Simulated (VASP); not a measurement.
# Dynamics of NbP at finite temperature

Aim: follow NbP in time and read averages from the run. The start is a computed cell from the Materials Project.

Method: PBE; plane waves and PAW (Nb_pv, P), in VASP 6.6.1.

### Step 1. Set-up

Symmetry: I4_1md, No. 109, tetragonal system. Conventional cell: a = 3.350 Å, b = 3.350 Å, c = 11.480 Å, α = 90.00°, β = 90.00°, γ = 90.00°. Nb has 6 P at 2.55 Å nearest. Nearest to P lie 6 Nb at 2.55 Å. Farther neighbours are not listed.

### Step 2. Relax the host

The later steps need the crystal at this functional's own lattice; a raised cutoff keeps the stress reliable while the cell changes.

The input, INCAR:

```
SYSTEM = NbP
PREC = Accurate
ENCUT = 350
EDIFF = 1E-06
NELM = 120
ISMEAR = 0
SIGMA = 0.1
LREAL = .FALSE.
ALGO = Normal
GGA = PE
NBANDS = 22
LASPH = .TRUE.
LORBIT = 11
LWAVE = .FALSE.
LCHARG = .FALSE.
KPAR = 4
IBRION = 2
NSW = 40
ISIF = 3
EDIFFG = -0.02
POTIM = 0.4
```

The input, POSCAR:

```
NbP
1.0
   -1.6749232544      1.6749232544      5.7401081759
    1.6749232544     -1.6749232544      5.7401081759
    1.6749232544      1.6749232544     -5.7401081759
Nb P
2 2
Direct
    0.2498808000      0.7498808000      0.5000000000
    0.4998808000      0.4998808000      0.0000000000
    0.8327477700      0.3327477700      0.5000000000
    0.0827477700      0.0827477700      0.0000000000
```

The input, KPOINTS:

```
Automatic mesh
0
Gamma
8 8 8
0 0 0
```

The projector-augmented-wave data sets are Nb_pv and P (PBE family, release 64).

Started as:

```console
$ mpirun -np 4 vasp_std
```

The log of the run:

```text
[banner, memory and clock lines left out]
running    4 mpi-ranks, on    1 nodes
 distrk:  each k-point on    1 cores,    4 groups
 distr:  one band on    1 cores,    1 groups

 POSCAR found type information on POSCAR NbP
 POSCAR found :  2 types and       4 ions
 LDA part: xc-table for (Slater+PW92), standard interpolation
 POSCAR, INCAR and KPOINTS ok, starting setup
 FFT: planning ... GRIDC
 FFT: planning ... GRID_SOFT
 FFT: planning ... GRID
 WAVECAR not read
 entering main loop
       N       E                     dE             d eps       ncg     rms          rms(c)
DAV:   1     0.249356972278E+03    0.24936E+03   -0.12389E+04  2652   0.111E+03
DAV:   2    -0.192197785153E+02   -0.26858E+03   -0.25768E+03  3044   0.497E+02
DAV:   3    -0.368485861504E+02   -0.17629E+02   -0.16553E+02  4176   0.100E+02
DAV:   4    -0.373905705154E+02   -0.54198E+00   -0.53543E+00  3824   0.175E+01
DAV:   5    -0.374036270607E+02   -0.13057E-01   -0.13030E-01  4024   0.292E+00    0.318E+01
DAV:   6    -0.350285139953E+02    0.23751E+01   -0.95836E+00  4176   0.273E+01    0.111E+01
DAV:   7    -0.349669361078E+02    0.61578E-01   -0.35682E-01  3488   0.442E+00    0.552E+00
DAV:   8    -0.349511726282E+02    0.15763E-01   -0.58531E-02  3592   0.152E+00    0.578E-01
DAV:   9    -0.349500750596E+02    0.10976E-02   -0.60014E-03  3864   0.516E-01    0.219E-01
DAV:  10    -0.349501159827E+02   -0.40923E-04   -0.58465E-04  3880   0.253E-01    0.414E-02
DAV:  11    -0.349500953087E+02    0.20674E-04   -0.65940E-05  4320   0.835E-02    0.170E-02
DAV:  12    -0.349500916124E+02    0.36963E-05   -0.44398E-06  3232   0.186E-02    0.957E-03
DAV:  13    -0.349500917135E+02   -0.10109E-06   -0.59318E-07  2336   0.132E-02
   1 F= -.34950092E+02 E0= -.34947665E+02  d E =-.349501E+02
 curvature:   0.00 expect dE= 0.000E+00 dE for cont linesearch  0.000E+00
 trial: gam= 0.00000 g(F)=  0.681E-04 g(S)=  0.371E-03 ort = 0.000E+00 (trialstep = 0.100E+01)
 search vector abs. value=  0.439E-03
 bond charge predicted
       N       E                     dE             d eps       ncg     rms          rms(c)
DAV:   1    -0.349511256866E+02   -0.10341E-02   -0.36573E-02  3026   0.187E+00    0.439E-01
DAV:   2    -0.349504100516E+02    0.71564E-03   -0.39875E-03  3738   0.708E-01    0.978E-02
DAV:   3    -0.349502551919E+02    0.15486E-03   -0.31159E-04  4240   0.171E-01    0.358E-02
DAV:   4    -0.349502188534E+02    0.36338E-04   -0.72209E-05  3672   0.749E-02    0.257E-02
DAV:   5    -0.349502177011E+02    0.11523E-05   -0.48726E-06  3238   0.220E-02    0.180E-02
DAV:   6    -0.349502157434E+02    0.19577E-05   -0.11187E-06  2156   0.113E-02    0.145E-03
DAV:   7    -0.349502158732E+02   -0.12982E-06   -0.33587E-07  1862   0.867E-03
   2 F= -.34950216E+02 E0= -.34947753E+02  d E =-.124160E-03
[...]
3 F= -.34950242E+02 E0= -.34947790E+02  d E =-.150373E-03
 curvature:  -0.36 expect dE=-0.639E-04 dE for cont linesearch -0.159E-08
 trial: gam= 0.40897 g(F)=  0.332E-04 g(S)=  0.145E-03 ort =-0.139E-05 (trialstep = 0.940E+00)
 search vector abs. value=  0.250E-03
 bond charge predicted
       N       E                     dE             d eps       ncg     rms          rms(c)
DAV:   1    -0.349505122949E+02   -0.27070E-03   -0.14773E-02  3104   0.120E+00    0.155E-01
DAV:   2    -0.349504017339E+02    0.11056E-03   -0.15523E-03  3680   0.343E-01    0.439E-02
DAV:   3    -0.349503572212E+02    0.44513E-04   -0.98108E-05  3980   0.840E-02    0.181E-02
DAV:   4    -0.349503504959E+02    0.67254E-05   -0.16644E-05  4004   0.368E-02    0.124E-02
DAV:   5    -0.349503512661E+02   -0.77027E-06   -0.10289E-06  2054   0.107E-02
   4 F= -.34950351E+02 E0= -.34947870E+02  d E =-.109180E-03
 trial-energy change:   -0.000109  1 .order   -0.000111   -0.000167   -0.000055
 step:   1.4083(harm=  1.4083)  dis= 0.00126  next Energy=   -34.950367 (dE=-0.125E-03)
 reached required accuracy - stopping structural energy minimisation
```

It took 31 s on 4 MPI ranks of Intel Xeon 6975P-C (Granite Rapids), shared host; peak memory 0.99 GiB.

Lines that name or quote the potential files are left out of all logs, and their timing lines are given in words.

OUTCAR, selected parts (step 2):

```text
ion  position               nearest neighbor table
   1  0.250  0.750  0.500-   4 2.55   4 2.55   3 2.55   3 2.55   3 2.55   3 2.55   2 3.32   2 3.32
                             2 3.32   2 3.32
   2  0.500  0.500  0.000-   3 2.55   3 2.55   4 2.55   4 2.55   4 2.55   4 2.55   1 3.32   1 3.32
                             1 3.32   1 3.32
   3  0.833  0.333  0.500-   2 2.55   2 2.55   1 2.55   1 2.55   1 2.55   1 2.55
   4  0.083  0.083  0.000-   1 2.55   1 2.55   2 2.55   2 2.55   2 2.55   2 2.55

  LATTYP: Found a body centered tetragonal cell.
 ALAT       =     3.3498465088
 C/A-ratio  =     3.4270872775

 Subroutine GETGRP returns: Found  8 space group operations
 (whereof  4 operations were pure point group operations)

The static configuration has the point symmetry C_2v.
 The point group associated with its full space group is C_4v.

 Found     59 irreducible k-points:

   k-points           NKPTS =     59   k-points in BZ     NKDIM =     59   number of bands    NBANDS=     22

   dimension x,y,z NGX =    40 NGY =   40 NGZ =   40
   dimension x,y,z NGXF=    80 NGYF=   80 NGZF=   80

   ENCUT  =  350.0 eV  25.72 Ry    5.07 a.u.   9.47  9.47  9.47*2*pi/ulx,y,z

   NELECT =      32.0000    total number of electrons

 k-points in reciprocal lattice and weights: Automatic mesh
   0.00000000  0.00000000  0.00000000       0.002
   0.12500000 -0.00000000  0.00000000       0.016
   0.25000000 -0.00000000  0.00000000       0.016
   0.37500000  0.00000000  0.00000000       0.016
   0.50000000 -0.00000000  0.00000000       0.008
   0.12500000  0.12500000  0.00000000       0.016
   0.25000000  0.12500000  0.00000000       0.031
   0.37500000  0.12500000  0.00000000       0.031
   0.50000000  0.12500000  0.00000000       0.031
[...]
-0.37500000 -0.37500000  0.37500000       0.004
   0.50000000  0.50000000  0.50000000       0.002

 average (electrostatic) potential at core
       1 -33.7194       2 -33.7194       3 -81.4333       4 -81.4333

 E-fermi :   7.0570

 k-point     1 :       0.0000    0.0000    0.0000
  band No.  band energies     occupation
    ...
     12       4.8384      2.00000
     13       4.9367      2.00000
     14       5.3596      2.00000
     15       5.7144      2.00000
     16       5.7144      2.00000
     17       7.8626      0.00000
     18       8.6303      0.00000
     19       9.7407      0.00000
     20      10.1998      0.00000
     21      10.1998      0.00000
    ...

 k-point     2 :       0.1250   -0.0000    0.0000
  band No.  band energies     occupation
    ...
     12       4.6817      2.00000
     13       5.0465      2.00000
     14       5.2920      2.00000
     15       5.6230      2.00000
     16       5.9488      2.00000
     17       7.6346      0.00000
     18       8.2931      0.00000
     19       9.3122      0.00000
     20      10.0197      0.00000
     21      10.3763      0.00000
    ...

 k-point     3 :       0.2500   -0.0000    0.0000
  band No.  band energies     occupation
    ...
     12       4.3364      2.00000
     13       5.2539      2.00000
     14       5.2780      2.00000
     15       5.4424      2.00000
     16       6.5104      2.00000
     17       7.3342      0.00009
     18       8.1574      0.00000
     19       8.7057      0.00000
     20       9.5988      0.00000
     21      10.1901      0.00000
    ...

  Total       -0.0052071     -0.0052071     -0.0373147      0.0000000      0.0000000      0.0000000
  in kB       -0.1294025     -0.1294025     -0.9273108      0.0000000      0.0000000      0.0000000
  external PRESSURE =      -0.3953720 kB  Pullay stress =       0.0000000 kB

  energy-cutoff  :      350.00
  volume of cell :       64.47
      direct lattice vectors                 reciprocal lattice vectors
    -1.676834207  1.676834207  5.732250194     0.000000000  0.298180940  0.087225781
     1.676834207 -1.676834207  5.732250194     0.298180940  0.000000000  0.087225781
     1.676834207  1.676834207 -5.732250194     0.298180940  0.298180940  0.000000000

 POSITION                                       TOTAL-FORCE (eV/Angst)
 -----------------------------------------------------------------------------------
      1.67683     -0.00000      2.86617         0.000000      0.000000      0.004372
      0.00000      0.00000      5.73229        -0.000000     -0.000000      0.004372
      0.00000      1.67683      3.81338        -0.000000      0.000000     -0.004372
      0.00000      0.00000      0.94725         0.000000     -0.000000     -0.004372
 -----------------------------------------------------------------------------------
    total drift:                               -0.000001     -0.000001     -0.000969

  FREE ENERGIE OF THE ION-ELECTRON SYSTEM (eV)
  ---------------------------------------------------
  free  energy   TOTEN  =       -34.9503512661 eV

  energy  without entropy=      -34.9453883114  energy(sigma->0) =      -34.94786979

 reached required accuracy - stopping structural energy minimisation

 total charge
# of ion       s       p       d       tot
------------------------------------------
    1        0.323   6.366   3.083   9.773
    2        0.323   6.366   3.083   9.773
    3        1.021   1.527   0.000   2.548
    4        1.021   1.527   0.000   2.548
--------------------------------------------------
tot          2.689  15.785   6.166  24.641

[... 3 further parts left out ...]
```

CONTCAR:

```
NbP
   1.00000000000000
    -1.6768342073426523    1.6768342073426523    5.7322501941679045
     1.6768342073426523   -1.6768342073426523    5.7322501941679045
     1.6768342073426523    1.6768342073426523   -5.7322501941679045
  Nb              P
     2     2
Direct
     0.2500036953576509    0.7500036953576510    0.5000000000000000
     0.5000036953576509    0.5000036953576509    0.0000000000000000
     0.8326248746423461    0.3326248746423462    0.5000000000000000
     0.0826248746423462    0.0826248746423462    0.0000000000000000
```

The run keeps the 8 symmetry operations of its start, so it cannot find a distortion of lower symmetry.

Relaxation path:

| step | energy less that of the first step (eV) | largest force (eV/Å) | pressure (GPa) | volume (Å³) |
| --- | --- | --- | --- | --- |
| 1 | 0.0000 | 0.0210 | 0.20 | 64.41 |
| 2 | -0.0001 | 0.0118 | -0.28 | 64.56 |
| 3 | -0.0002 | 0.0147 | -0.15 | 64.52 |
| 4 | -0.0003 | 0.0044 | -0.04 | 64.47 |

| conventional cell, symmetrised | before | after | change |
| --- | --- | --- | --- |
| a (Å) | 3.350 | 3.354 | +0.1 % |
| b (Å) | 3.350 | 3.354 | +0.1 % |
| c (Å) | 11.480 | 11.465 | -0.1 % |
| volume (Å³/atom) | 16.10 | 16.12 | +0.1 % |

The relaxed structure:

```xyz
4
Lattice="-1.6768 1.6768 5.7323 1.6768 -1.6768 5.7323 1.6768 1.6768 -5.7323" Properties=species:S:1:pos:R:3 pbc="T T T"
Nb    1.6768    0.0000    2.8662
Nb    0.0000    0.0000    5.7323
P     0.0000    1.6768    3.8134
P     0.0000    0.0000    0.9473
```

This step gave:

| Property | Result |
| --- | --- |
| electronic cycles | 30 |
| electrons | 32 |
| free energy (TOTEN) | -34.95 eV |
| energy at zero smearing | -34.95 eV |
| Fermi energy | 7.057 eV |
| labelled metallic, from the levels on this mesh | yes |

The run ended after 4 ionic steps, 0.000 eV below its first step, once forces and stress met EDIFFG = -0.02.

(Part 1 of 5 ends here.)

[Lines on the potential files, build, host, timing and source positions are cut from VASP's logs without a mark.]

[Logs are printed without paths, hosts, clocks, repeated set-up lines and the standing remarks that a program may print on its own settings, such as how far it seeks lower states.]

[Hosts, paths, dates, database ids (printed as entryN), source tags and the programs' standing remarks are cut or masked in the printed files.]

[Runs that stopped without an error message from VASP are left out.]
